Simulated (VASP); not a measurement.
# CaS2 (R3m) in VASP: single point with PBE

Aim: the single point of CaS2 with PBE.

All numbers are computed with VASP 6.6.1; they aren't measurements. Logs are shortened: lines on timing, memory, paths and dates and some standing lists are left out, and cuts for length are marked.

### Step 1. The structure

Symmetry: R3m, No. 160, trigonal system. The conventional cell has a = 3.323 Å, b = 3.323 Å, c = 19.459 Å, α = 90.00°, β = 90.00°, γ = 120.00°. Ca (site symmetry 3m) is surrounded by 6 S at 2.52 to 2.54 Å. S (site symmetry 3m) has 3 Ca at 2.52 Å as nearest neighbours. Around S (site symmetry 3m) lie 3 Ca at 2.54 Å.

The cell was built by a generator and needn't be a form met in nature.

### Step 2. Single point, PBE

File INCAR:

```
SYSTEM = CaS2
PREC     = Accurate       ! precision mode
ENCUT    = 520            ! plane-wave cutoff, eV
EDIFF    = 1E-7           ! SCF threshold, eV
ISMEAR   = 1              ! smearing method
SIGMA    = 0.291          ! smearing width, eV
LREAL    = .FALSE.        ! projectors in reciprocal space
LASPH    = .TRUE.         ! aspherical terms in the spheres
NELM     = 60             ! most SCF steps
ALGO     = Fast           ! electronic algorithm
ISIF     = 2              ! what is computed and relaxed
LWAVE    = .FALSE.        ! write WAVECAR
LCHARG   = .FALSE.        ! write CHGCAR
GGA      = PE             ! functional
NBANDS   = 18             ! bands
```

File KPOINTS:

```
Automatic mesh
0
G
  11 11 11
  0 0 0
```

File POSCAR:

```
CaS2
1.0
    3.3234440000      0.0000000000      0.0000000000
   -1.6617220000      2.8781890000      0.0000000000
    0.0000000000     -1.9187890000      6.4862190000
Ca S
1 2
Direct
    0.0000000000      0.0000000000      0.0000000000
    0.2497000000      0.4994000000      0.7491000000
    0.4190000000      0.8380000000      0.2570000000
```

Potentials or basis: VASP PAW PBE potentials, release 64 (Ca_sv, S).

Run with:

```bash
> cat potpaw_PBE.64/Ca_sv/POTCAR potpaw_PBE.64/S/POTCAR > POTCAR
> mpirun -np 1 vasp_std > vasp.out
```

OUTCAR:

```text
SYSTEM = CaS2
   PREC = Accurate
   ENCUT = 520
   EDIFF = 1E-7
   ISMEAR = 1
   LREAL = .FALSE.
   LASPH = .TRUE.
   NELM = 60
   ISIF = 2
   GGA = PE

 ion  position               nearest neighbor table
   1  0.000  0.000  0.000-   2 2.52   2 2.52   2 2.52   3 2.54   3 2.54   3 2.54
   2  0.250  0.499  0.749-   1 2.52   1 2.52   1 2.52
   3  0.419  0.838  0.257-   1 2.54   1 2.54   1 2.54

  LATTYP: Found a trigonal (rhomboedric) cell.
 ALAT       =     6.7640807315
 COS(alpha) =     0.8792938059

  Lattice vectors:

 A1 = (   0.0000000000,  -1.9187890000,   6.4862190000)
 A2 = (   1.6617220000,   0.9594000000,   6.4862190000)
 A3 = (  -1.6617220000,   0.9594000000,   6.4862190000)

Analysis of symmetry for initial positions (statically):
=====================================================================
 Subroutine PRICEL returns:
 Original cell was already a primitive cell.

 Routine SETGRP: Setting up the symmetry group for a
 trigonal (rhombohedral) supercell.

 Subroutine GETGRP returns: Found  6 space group operations
 (whereof  6 operations were pure point group operations)
 out of a pool of 12 trial point group operations.

The static configuration has the point symmetry C_3v.

Analysis of symmetry for dynamics (positions and initial velocities):
=====================================================================
 Subroutine PRICEL returns:
 Original cell was already a primitive cell.

 Routine SETGRP: Setting up the symmetry group for a
 trigonal (rhombohedral) supercell.

 Subroutine GETGRP returns: Found  6 space group operations
 (whereof  6 operations were pure point group operations)
 out of a pool of 12 trial point group operations.

The dynamic configuration has the point symmetry C_3v.

 Subroutine INISYM returns: Found  6 space group operations
 (whereof  6 operations are pure point group operations),
 and found     1 'primitive' translations

----------------------------------------------------------------------------------------

                                     Primitive cell

  volume of cell :      62.0439

  direct lattice vectors                    reciprocal lattice vectors
     3.323444000  0.000000000  0.000000000     0.300892688  0.173720350  0.051390910
    -1.661722000  2.878189000  0.000000000     0.000000000  0.347440700  0.102781820
     0.000000000 -1.918789000  6.486219000     0.000000000  0.000000000  0.154173024

[... 81 lines left out ...]
   LSORBIT =      F    spin-orbit coupling
   LASPH  =      T    aspherical Exc in radial PAW
   ENCUT  =  520.0 eV  38.22 Ry    6.18 a.u.   6.18  6.18 12.58*2*pi/ulx,y,z
   NELM   =     60;   NELMIN=  2; NELMDL= -5     # of ELM steps
   EDIFF  = 0.1E-06   stopping-criterion for ELM
   LREAL  =      F    real-space projection
   EDIFFG = 0.1E-05   stopping-criterion for IOM
   NSW    =      0    number of steps for IOM
   IBRION =     -1    ionic relax: 0-MD 1-quasi-New 2-CG
   NFREE  =      0    steps in history (QN), initial steepest desc. (CG)
   ISIF   =      2    stress and relaxation
   ISYM   =      2    0-nonsym 1-usesym 2-fastsym
   POTIM  = 0.5000    time-step for ionic-motion
   TEBEG  =    0.0;   TEEND  =   0.0 temperature during run
   PSTRESS=    0.0 pullay stress
   NELECT =      22.0000    total number of electrons
   NUPDOWN=      -1.0000    fix difference up-down
   EMIN   =  10.00;   EMAX   =-10.00  energy-range for DOS
   EFERMI =   0.00;   METHOD = LEGACY
   ISMEAR =     1;   SIGMA  =   0.29  broadening in eV -4-tet -1-fermi 0-gaus
   EFERMI_NEDOS =   21; number of points for ismear=-14 and -15
   IALGO  =     68    algorithm
   IMIX   =      4    mixing-type and parameters
     AMIX     =   0.40;   BMIX     =  1.00
     AMIX_MAG =   1.60;   BMIX_MAG =  1.00
  volume/ion in A,a.u.               =      20.68       139.56
  Fermi-wavevector in a.u.,A,eV,Ry     =   1.158731  2.189684 18.267965  1.342658
  Thomas-Fermi vector in A             =   2.295330
   LORBIT       =      0    0 simple, 1 ext, 2 COOP (PROOUT), +10 PAW based schemes
   GGA     = PE    functional components
   LHFCALC =     F    Hartree Fock is set to
   AEXX    =    0.0000 exact exchange contribution
   IVDW    =     0    specifies the selected vdW correction
   LEPSILON=     F    determine dielectric tensor
   LRPA    =     F    only Hartree local field effects (RPA)
 non-spin polarized calculation
 RMM-DIIS sequential band-by-band and
 Methfessel and Paxton  Order N= 1 SIGMA  =   0.29
  energy-cutoff  :      520.00
  volume of cell :       62.04
 maximum number of plane-waves:      1689
 NGX is ok and might be reduce to    28
   NGX = 13   NGY = 13   NGZ = 25

 number of electron      22.0000001 magnetization

 Free energy of the ion-electron system (eV)
  ---------------------------------------------------
  ext. energy  EPLUGINS =         0.00000000
  ---------------------------------------------------
  free energy    TOTEN  =        -9.98360619 eV

  energy without entropy =       -9.96557126  energy(sigma->0) =       -9.97759455

 E-fermi :   2.9925     XC(G=0):  -9.6204

 val. band max:        2.9893403923   @ k =   0.0909  -0.0000   0.0909
 cond. band min:       2.9966314697   @ k =  -0.4545   0.0909   0.0909
 fundamental gap:      0.0072910773
 Fermi energy:         2.9924686041

 k-point     1 :       0.0000    0.0000    0.0000
  band No.  band energies     occupation
      1     -35.1943      2.00000
      2     -16.6322      2.00000
      3     -16.1208      2.00000
      4     -16.1208      2.00000
      5      -9.4174      2.00000
      6      -8.0518      2.00000
[... 481 lines left out ...]
      5      -8.3424      2.00000
      6      -7.8429      2.00000
[... 10 lines left out ...]
     17      10.9380      0.00000
     18      12.9359      0.00000

 [... further k-points ...]
[... 5 lines left out ...]
  --------------------------------------------------------------------------------------
  -------------------------------------------------------------------------------------
  Total        6.7420345      6.7420442      9.1697257      0.0000000      0.0000052     -0.0000000
  in kB      174.1014039    174.1016541    236.7923371      0.0000000      0.0001339     -0.0000000
  external PRESSURE =     194.9984650 kB  Pullay stress =       0.0000000 kB

 VOLUME and BASIS-vectors are now :
 -----------------------------------------------------------------------------
  energy-cutoff  :      520.00
  volume of cell :       62.04
      direct lattice vectors                 reciprocal lattice vectors
     3.323444000  0.000000000  0.000000000     0.300892688  0.173720350  0.051390910
    -1.661722000  2.878189000  0.000000000     0.000000000  0.347440700  0.102781820
     0.000000000 -1.918789000  6.486219000     0.000000000  0.000000000  0.154173024

 POSITION                                       TOTAL-FORCE (eV/Angst)
 -----------------------------------------------------------------------------------
      0.00000      0.00000      0.00000         0.000000      0.000000      0.271989
     -0.00000      0.00000      4.85883         0.000000     -0.000002     -2.990903
     -0.00000      1.91879      1.66696        -0.000000      0.000002      2.718914
 -----------------------------------------------------------------------------------
    total drift:                               -0.000000      0.000001     -0.000024

  FREE ENERGIE OF THE ION-ELECTRON SYSTEM (eV)
  ---------------------------------------------------
  free  energy   TOTEN  =        -9.9836061949 eV

  energy  without entropy=       -9.9655712649  energy(sigma->0) =       -9.97759455
```

stdout:

```text
POSCAR found type information on POSCAR CaS
 POSCAR found :  2 types and       3 ions
 scaLAPACK will be used
 LDA part: xc-table for (Slater+PW92), standard interpolation
 POSCAR, INCAR and KPOINTS ok, starting setup
[... 16 lines left out ...]
 num prob  num prob WARNING in EDDRMM: call to ZHEGV failed, returncode =   8  4      5
 num prob  num prob  num prob  num prob  num prob  num prob WARNING in EDDRMM: call to ZHEGV failed, returncode =   6  3      8
 num prob  num prob  num prob  num prob WARNING in EDDRMM: call to ZHEGV failed, returncode =   6  3     10
 num prob  num prob WARNING in EDDRMM: call to ZHEGV failed, returncode =   6  3      5
 num prob  num prob  num prob  num prob  num prob  num prob  num prob  num prob WARNING in EDDRMM: call to ZHEGV failed, returncode =   8  4     14
 num prob  num prob  num prob  num prob RMM:  20    -0.998360619491E+01    0.34723E-07   -0.57632E-07  6751   0.349E-03
```

Run time: 4.6 min. Hardware: 1 thread of Intel Xeon Platinum 8375C at 2.90GHz (Ice Lake), shared host; peak memory 0.29 GiB.

What came out:

| Quantity | Value |
| --- | --- |
| Free energy | -9.9836 eV |
| Pressure | 19.5 GPa |
| Largest force | 2.991 eV/Å |
| Band gap on the k mesh | none (metal or under the smearing width) |

Forces on the atoms (eV/Å):
```
Ca   0.000  0.000  0.272
S    0.000  0.000 -2.991
S    0.000  0.000  2.719
```

Caveat: so large a pressure means that the cell lies far from this level's equilibrium, or that cutoff or potentials fall short; forces of over 1 eV/Å show positions far from the minimum, so gaps and moduli don't describe the material at rest.
